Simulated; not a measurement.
InSb: the change of pressure with volume per atom

All results are calculated. Density functional stress and forces at fixed atoms, pressure and stress positive in compression, spin-unpolarised plane waves.

Cell of the first row (space group P6_3mc, No. 186):
```
cell vectors (Å)
   4.5091     0.0000     0.0000
  -2.2545     3.9050     0.0000
   0.0000     0.0000     7.4198
atoms (fractions of the cell vectors)
In  0.33333  0.66667  0.00065
In  0.66667  0.33333  0.50065
Sb  0.33333  0.66667  0.37435
Sb  0.66667  0.33333  0.87435
```

Settings of every row: periodic directions 3; functional r2SCAN; spin orbit no; potentials PAW; wave cutoff 500 eV; k mesh 6x6x4; smearing width 0.02 eV.

Limits: the cell comes from a prototype or a list of computed structures and needn't be the stable phase.

Limits of some rows: small gap without spin-orbit coupling (row 2, 3, 4, 5, 6, 7, 8, 9, 10).

| row | volume per atom (Å³) | pressure (GPa) |
| --- | --- | --- |
| 1 | 32.662 | ? |
| 2 | 33.167 | 3.01 |
| 3 | 34.131 | 1.46 |
| 4 | 34.193 | 1.37 |
| 5 | 34.714 | 0.64 |
| 6 | 35.239 | -0.01 |
| 7 | 36.307 | -1.16 |
| 8 | 37.396 | -2.2 |
| 9 | 38.507 | -3.08 |
| 10 | 39.64 | -3.82 |

Question: what pressure should row 1 give?

Worked fit of pressure. Take u = (V_r/V)^(2/3) − 1 with V_r = 35.239 Å³ an atom, which is twice the finite (Eulerian) strain; such expansions in the strain, on which the Birch-Murnaghan equation of state is built, carry the rest volume and the bulk modulus. The shown rows have u = 0.04123, 0.02153, 0.02029, 0.01006, 0, -0.01971, -0.03883, -0.05741, -0.07546. Least squares give pressure = 0.003 + 64.45 × u + 185.8 × u² GPa; a straight line predicts inner rows, each left out in turn, worse (root mean square 0.17 against 0.028 GPa). The rows lie off it by 0.03, -0.02, -0.02, -0.03, -0.01, 0.04, 0.02, 0.00, -0.02. The pressure vanishes at u = -0.0000, or V = 35.24 Å³ an atom, and there the bulk modulus with atoms relaxed is B = −V dP/dV = (2/3)(1 + u) dP/du = 43 GPa. The withheld row has u = 0.05193, so the fit gives 0.003 + 64.45 × (0.05193) + 185.8 × (0.05193)² = 3.85 GPa.

The calculation gave 3.92 GPa. The fit lies 0.07 GPa (1.8 % of the value, 0.9 % of the column's range) below it; its largest miss of a shown row is 0.04 GPa. This row lies beyond the range of the fit.

Run times: 10 timed runs behind this (r2SCAN single point; inputs of 4 atoms) took 5.2 to 14 s of wall time each (median 7.9 s), on 2 to 4 threads of AMD EPYC 7R13 (Zen 3), where recorded. Some hosts were shared with other jobs. The program was a development build.
